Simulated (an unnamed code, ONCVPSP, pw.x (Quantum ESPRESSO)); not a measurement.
## pw.x on fcc Nb: one setting changed

Potential: optimised norm-conserving Vanderbilt (ONCV), ONCVPSP 4.0.1.1 (patched build), PBE; core [Ar] 3d10, reference 4s2 4p6 4d2; waves: 4s: rc 1.85 bohr, ncon 4, nbas 8, qcut 8.5 1/bohr, 2 projectors, debl 3.3 Ha; 4p: rc 2.05 bohr, ncon 4, nbas 8, qcut 6 1/bohr, 2 projectors, debl 3 Ha; 4d: rc 2.60 bohr, ncon 5, nbas 10, qcut 7.5 1/bohr, 3 projectors, debl 2.1 Ha; local part: polynomial inside 1.40 bohr (lpopt 5, dvloc0 2 Ha); core correction: Teter function, fcfact 3.75, rcfact 1.6. In the s channel the program set the typed energies aside and used -3.268, 0.050 Ha. In the p channel the program set the typed energies aside and used -2.375, 0.050 Ha.

The reference run (k-mesh 13³, cutoffs 60/240 Ry, Fermi–Dirac 0.01 Ry, mixing_beta 0.4, conv_thr 1e-9, no spin) gives 0.38 GPa at 18.774 Å³/atom, where all-electron LAPW gives 0.27 GPa. This run, with its own iteration cap, changes k-mesh points per axis to 1, a wrong or extreme entry chosen on purpose.

```
&control
  calculation='scf', prefix='x', pseudo_dir='./', outdir='./tmp', tstress=.true., disk_io='none'
/
&system
  ibrav=0, nat=1, ntyp=1, ecutwfc=60, ecutrho=240, nbnd=14,
  occupations='smearing', smearing='fd', degauss=0.01
/
&electrons
  conv_thr=1e-09, mixing_beta=0.4, electron_maxstep=70
/
ATOMIC_SPECIES
Nb 1.0 Nb.UPF
CELL_PARAMETERS angstrom
  0.00000000 2.10948094 2.10948094
  2.10948094 0.00000000 2.10948094
  2.10948094 2.10948094 0.00000000
ATOMIC_POSITIONS crystal
Nb 0.0000 0.0000 0.0000
K_POINTS automatic
1 1 1 0 0 0
```

```bash
pw.x < Nb.scf.in > Nb.scf.out
```

Task: How does the run end?

Result: It converges in 8 iterations; the free energy moves by +121.3 meV/atom and the pressure by +99.22 GPa. The result is not a property of the crystal.

```
Message from routine setup:
     using ibrav=0 with symmetry is DISCOURAGED, use correct ibrav instead
     lattice parameter (alat)  =       5.6375  a.u.
     unit-cell volume          =     126.6932 (a.u.)^3
     number of electrons       =        13.00
     number of Kohn-Sham states=           14
     kinetic-energy cutoff     =      60.0000  Ry
     charge density cutoff     =     240.0000  Ry
     scf convergence threshold =      1.0E-09
     Exchange-correlation= PBE
     number of k points=     1  Fermi-Dirac smearing, width (Ry)=  0.0100
     iteration #  1     ecut=    60.00 Ry     beta= 0.40
     total energy              =    -123.77516813 Ry
     estimated scf accuracy    <       4.40417199 Ry
     iteration #  2     ecut=    60.00 Ry     beta= 0.40
     total energy              =    -123.67076223 Ry
     estimated scf accuracy    <       0.64091214 Ry
     iteration #  3     ecut=    60.00 Ry     beta= 0.40
     total energy              =    -123.80630479 Ry
     estimated scf accuracy    <       0.00981536 Ry
     [... 2 iterations left out ...]
     iteration #  6     ecut=    60.00 Ry     beta= 0.40
     total energy              =    -123.80780862 Ry
     estimated scf accuracy    <       0.00000102 Ry
     iteration #  7     ecut=    60.00 Ry     beta= 0.40
     total energy              =    -123.80780885 Ry
     estimated scf accuracy    <       0.00000018 Ry
     iteration #  8     ecut=    60.00 Ry     beta= 0.40
     the Fermi energy is    17.9189 ev
!    total energy              =    -123.80780889 Ry
     estimated scf accuracy    <          2.8E-10 Ry
     smearing contrib. (-TS)   =      -0.04158883 Ry
     The total energy is F=E-TS. E is the sum of the following terms:
     one-electron contribution =     -18.18167048 Ry
     hartree contribution      =      16.64966828 Ry
     xc contribution           =     -25.04714282 Ry
     ewald contribution        =     -97.18707503 Ry
     convergence has been achieved in   8 iterations
          total   stress  (Ry/bohr**3)                   (kbar)     P=      995.98
     Message from routine punch:
     Nothing written, as per user request (disk_io='none')
```

The run took about 0.7 s on one core of a shared host (Neoverse-N1, 64 threads, 124 GiB, load 60).

Quantum ESPRESSO was version 7.5.
